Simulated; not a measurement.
All numbers below come from DFT PBE, scalar-relativistic, plane waves, PAW, and for the lanthanide a 4f-in-core norm-conserving potential. All cells share a 630 eV cutoff and Γ-centred k meshes spaced at most about 0.3 Å⁻¹ (about 0.25 or finer for metals, 2π included). No spin polarisation.

All energies are static (0 K, no zero-point motion).

Compare these two cells of Dy4Au, each relaxed at this level.

A.

```cif
data_structure
_symmetry_space_group_name_H-M 'P-43m'
_symmetry_Int_Tables_number 215
_cell_length_a 5.5710
_cell_length_b 5.5710
_cell_length_c 5.5710
_cell_angle_alpha 90.000
_cell_angle_beta 90.000
_cell_angle_gamma 90.000
_cell_volume 172.90
loop_
_atom_site_label
_atom_site_type_symbol
_atom_site_symmetry_multiplicity
_atom_site_Wyckoff_symbol
_atom_site_fract_x
_atom_site_fract_y
_atom_site_fract_z
_atom_site_occupancy
Dy1 Dy 4 e 0.28174 0.28174 0.28174 1
Au1 Au 1 a 0.00000 0.00000 0.00000 1
```

B.

```cif
data_structure
_symmetry_space_group_name_H-M 'F-43m'
_symmetry_Int_Tables_number 216
_cell_length_a 11.2027
_cell_length_b 11.2027
_cell_length_c 11.2027
_cell_angle_alpha 90.000
_cell_angle_beta 90.000
_cell_angle_gamma 90.000
_cell_volume 1405.95
loop_
_atom_site_label
_atom_site_type_symbol
_atom_site_symmetry_multiplicity
_atom_site_Wyckoff_symbol
_atom_site_fract_x
_atom_site_fract_y
_atom_site_fract_z
_atom_site_occupancy
Dy1 Dy 16 e 0.14199 0.35801 0.35801 1
Au1 Au 4 a 0.00000 0.00000 0.00000 1
```

Question: Which is lower in energy, and by how much?

Answer: A is lower, by 1.03 eV/atom. A has space group P-43m (No. 215), 34.6 Å³/atom and no gap on its mesh; B has space group F-43m (No. 216), 70.3 Å³/atom and no gap. Counting all near atoms (those within 1.25 times the shortest distance at each site; a plus sign parts nearer from farther groups), A has Dy 1, Au 4 and B has Dy 1+3, Au 4. The denser one is the lower, and pressure would at first widen the difference. Even the lower one lies +0.15 eV/atom against the reference forms of the elements (uncorrected), so neither is stable at this level. Both come from invented guesses. The lowest form computed isn't among them: it has space group Im-3m (No. 229), 32.4 Å³/atom and lies 56 meV/atom below the best shown.

Spin–orbit coupling, which can matter for Au, is left out. Cells relaxed within their symmetry can be saddle points. Some types were kept out of the candidates beforehand, so the set may lack a known form.

The lanthanide is trivalent by construction, without f bands, f moments or other valences.
